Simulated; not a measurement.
Level of theory: DFT PBE, scalar-relativistic, plane waves, PAW. Settings: cutoff 420 eV, Γ-centred meshes spaced at most about 0.3 Å⁻¹, and about 0.25 Å⁻¹ or finer for metals (2π included), Gaussian smearing. No spin polarisation.

All energies are static (0 K, no zero-point motion).

Compare these two cells of HfAl₃N₄, each relaxed at this level.

A.

Space group P4/mmm (No. 123). a = 3.015 Å, b = 3.015 Å, c = 8.470 Å, α = 90.00°, β = 90.00°, γ = 90.00°
```csv
atom,site,symmetry,x,y,z
Hf,1d,4/mmm,0.5000,0.5000,0.5000
Al,2g,4mm,0.0000,0.0000,0.7656
Al,1c,4/mmm,0.5000,0.5000,0.0000
N,1a,4/mmm,0.0000,0.0000,0.0000
N,2h,4mm,0.5000,0.5000,0.2319
N,1b,4/mmm,0.0000,0.0000,0.5000
```

B.

Space group P-6m2 (No. 187). a = 2.938 Å, b = 2.938 Å, c = 10.440 Å, α = 90.00°, β = 90.00°, γ = 120.00°
```json
{"atom": "Hf", "site": "1e", "symmetry": "-6m2", "x": "0.6667", "y": "0.3333", "z": "0.0000"}
{"atom": "Al", "site": "1f", "symmetry": "-6m2", "x": "0.6667", "y": "0.3333", "z": "0.5000"}
{"atom": "Al", "site": "2h", "symmetry": "3m.", "x": "0.3333", "y": "0.6667", "z": "0.7430"}
{"atom": "N", "site": "2g", "symmetry": "3m.", "x": "0.0000", "y": "0.0000", "z": "0.6215"}
{"atom": "N", "site": "2g", "symmetry": "3m.", "x": "0.0000", "y": "0.0000", "z": "0.1391"}
```

Task: Which form is favoured at zero pressure, and by what margin per atom?

Result: A is lower, by 0.31 eV/atom. A has Hf and Al ordered on rock salt sites, space group P4/mmm (No. 123), 9.6 Å³/atom and no gap on its mesh; B has space group P-6m2 (No. 187), 9.8 Å³/atom and no gap. In A, Hf has 4 N at 2.13 Å, 2 N at 2.27 Å, 4 Hf at 3.01 Å and 8 Al at 3.10 Å; Al on a site of symmetry 4mm is surrounded by 1 N at 1.99 Å, 5 N at 2.13–2.25 Å, 8 Al at 2.91–3.01 Å and 4 Hf at 3.10 Å; N on a site of symmetry 4/mmm is surrounded by 2 Al at 1.99 Å and 4 Al at 2.13 Å; 3 more sites not described. In B, around Hf lie 6 N at 2.23 Å, 6 Hf at 2.94 Å and 6 Al at 3.17 Å; Al on a site of symmetry -6m2 has 6 N at 2.12 Å; N on its first site has 6 Al at 2.12 Å and 2 N at 2.50–2.54 Å; 2 more sites not described. Both come from invented guesses. The lowest form computed isn't among them: it has Hf and Al ordered on zinc blende sites, space group P-4m2 (No. 115), 11.8 Å³/atom and lies 84 meV/atom below the best shown.

Spin–orbit coupling, which can matter for Hf, is left out. A magnetic state wasn't ruled out in cells without spin, among them P4/mmm, P-6m2. Cells relaxed within their symmetry can be saddle points. Some types were kept out of the candidates beforehand, so the set may lack a known form.
